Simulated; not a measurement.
Rocksalt LuN, relaxed with r2SCAN. Space group Fm-3m (No. 225), cubic; a = 4.738 Å in the conventional setting, 13.29 Å³ an atom. Lu has 6 N at 2.37 Å; N has 6 Lu at 2.37 Å.

The axes x, y and z are those of this cell:
```
Lu N
1.0
     0.00000    2.36891    2.36891
     2.36891    0.00000    2.36891
     2.36891    2.36891    0.00000
Lu N
1 1
Direct
  0.00000 0.00000 0.00000
  0.50000 0.50000 0.50000
```

Unstrained: With HSE06 the valence top lies at Γ and the conduction bottom at X, 0.847 eV higher; the smallest vertical gap, at X, is 1.582 eV. Meshes: HSE06 6×6×6. Strains are changes of length per length. After each strain the atoms were relaxed again with r2SCAN within the symmetry that the strain leaves, so tilts or polar shifts that break it weren't tested; points keep the names that they have in the unstrained zone. Calculated for a static, non-magnetic cell.

Question: Apply uniaxial +2.13 % along z, other directions held. How far does the gap move, against the unstrained cell?

Answer: HSE06: the gap goes from 0.847 to 0.875 eV (+0.028 eV); with HSE06 the top three valence levels at Γ, degenerate before, become 2+1 from the top over 68 meV.

Question: For epitaxial +2.62 % in the plane normal to [111], how far does the free direction move, and what happens to the gap?

Answer: The normal strain at zero normal stress is -1.10 %, 0.42 of the in-plane strain with the sign turned. HSE06: the gap goes from 0.847 to 0.863 eV (+0.016 eV); with HSE06 the top three valence levels at Γ, degenerate before, become 1+2 from the top over 162 meV.

Question: For epitaxial +2.59 % in the xy plane, how far does the free direction move, and what happens to the gap?

Answer: The normal strain at zero normal stress is -1.07 %, 0.41 of the in-plane strain with the sign turned. HSE06: the gap goes from 0.847 to 0.819 eV (-0.028 eV); with HSE06 the top three valence levels at Γ, degenerate before, become 1+2 from the top over 119 meV.

The runs are scalar-relativistic, without spin-orbit coupling.

The meshes of the hybrids are coarse, so their gaps aren't converged to the digits shown.

The splittings at Γ are without spin-orbit coupling, which regroups them where it is of like size or larger.

Cost: 4 timed runs behind this (HSE06 single point; inputs of 2 atoms) needed 15 s to 3.1 min of wall time each, on 2 to 4 threads of Intel Xeon Platinum 8559C (Emerald Rapids), where recorded. Launch command of the longest: `dft run input.yaml --threads 2 --pin off --max-ram 2211MiB --backend cpu --events-out ev --progress --plain --runs-dir out`. Some hosts were shared with other jobs. The program was a development build.
